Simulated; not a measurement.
**EuGa2 (AlB2 type): zero-pressure volume and bulk modulus with PBE + D3(BJ)-ATM**

An exercise on one series of results from a longer session: the logs are not shown, and one member is left open.

Method: DFT PBE + D3(BJ)-ATM with U = 6 eV on Eu 4f, scalar-relativistic, plane waves, PAW.

3 further runs of the same task are left out: 1 that didn't finish, 2 set aside as unsound or not needed.

**The system as given**

The structure is hexagonal, space group P6/mmm (No. 191). Conventional cell: a = 4.303 Å, b = 4.303 Å, c = 4.609 Å, α = 90.00°, β = 90.00°, γ = 120.00°. Eu (site symmetry 6/mmm) is surrounded by 12 Ga at 3.39 Å. Ga (site symmetry -6m2) is surrounded by 3 Ga at 2.48 Å.

Coordinates:

```
Eu Ga
1.0
     4.30298    0.00000    0.00000
    -2.15149    3.72649    0.00000
     0.00000    0.00000    4.60871
Eu Ga
1 2
Direct
  0.00000 0.00000 0.00000
  0.33333 0.66667 0.50000
  0.66667 0.33333 0.50000
```

An earlier run on this cell at PBE+U (U_eff = 6 eV on Eu 4f) gave 1.39 GPa at 24.634 Å³/atom (8×8×6 mesh), a metal on this mesh, moments in the atoms' spheres Eu 6.97 μB.

The first run:

input.yaml

```yaml
crystal:
  lattice:
    - [4.3029818104, 0.0, 0.0]
    - [-2.1514909052, 3.7264915598, 0.0]
    - [0.0, 0.0, 4.6087111285]
  atoms:
    - { symbol: Eu, position: [0.0, 0.0, 0.0], spin: 7.66 }
    - { symbol: Ga, position: [0.3333333333, 0.6666666667, 0.5] }
    - { symbol: Ga, position: [0.6666666667, 0.3333333333, 0.5] }
basis:
  ecutwfc: 420
  ecutrho_ratio: 4
kpoints:
  mp_grid: { grid: [8, 8, 6] }
hamiltonian:
  xc: pbe
  dispersion: d3bjatm
  hubbard: { sites: [{ species: Eu, l: f, u_eff: 6.0 }] }
scf:
  occupations: { method: gaussian, width: 0.05 }
  lower_state_search: "off"
output:
  forces: true
  stress: true
  eigenvalues: true
  populations: true
magnetization:
  spin_polarized: true
relax:
  f_tol: 0.02
  max_steps: 40
  cell: { stress_tol: 0.2, fix: [volume] }
checkpoint:
  read: start.run
  write: ck
  compress: false
  write_wavefunctions: false
  write_every: 100000
```

start.run holds the state of a PBE+U run on this cell.

Run with:

```
$ dft run input.yaml --threads 4 --pin off --max-ram 6144MiB --backend cpu --events-out ev --progress --plain --runs-dir out
```

Among the steps run: At the given cell; Stepping to 24.535 Å³/atom; Stepping to 24.431 Å³/atom; Volume × 0.98 of the new zero; Volume × 1.02 of the new zero; Volume × 0.96 of the new zero; Volume × 1.04 of the new zero.

One table of the session follows, with a row left open; its other results are not shown here.

It belongs to the step «Energy and pressure against volume». 

| volume (Å³/atom) | energy (meV/atom) | pressure (GPa) |
| --- | --- | --- |
| 23.454 | 5.83 | 1.97 |
| 23.942 | ? | ? |
| 24.431 | 0.00 | 0.00 |
| 24.919 | 1.41 | -0.90 |
| 25.408 | 5.30 | -1.65 |

Q: Estimate the row for volume (Å³/atom) = 23.942 from the others.

Worked estimate for «energy (meV/atom)». A straight line through the neighbours (23.454, 5.83) and (24.431, 0.00) gives 5.83 + (0.00 − 5.83) × (23.942 − 23.454) / (24.431 − 23.454) = 2.92; a parabola fitted to 3 rows on both sides gives 1.48.

**Answer.** energy (meV/atom): 1.36; pressure (GPa): 0.93. In «energy (meV/atom)» the line misses by +1.56 and the parabola by +0.12.

Caveats from the session: Warnings in the runs' records: filled band counts differ across k points.

Timing: 8 of the runs behind this (inputs of 3 atoms) took 6 to 19 s of wall time each (median 14 s), on 4 threads of Arm Neoverse V1. Of these: PBE+U fixed-volume relaxation, 12 s. The hosts were shared with other jobs. The program was a development build.
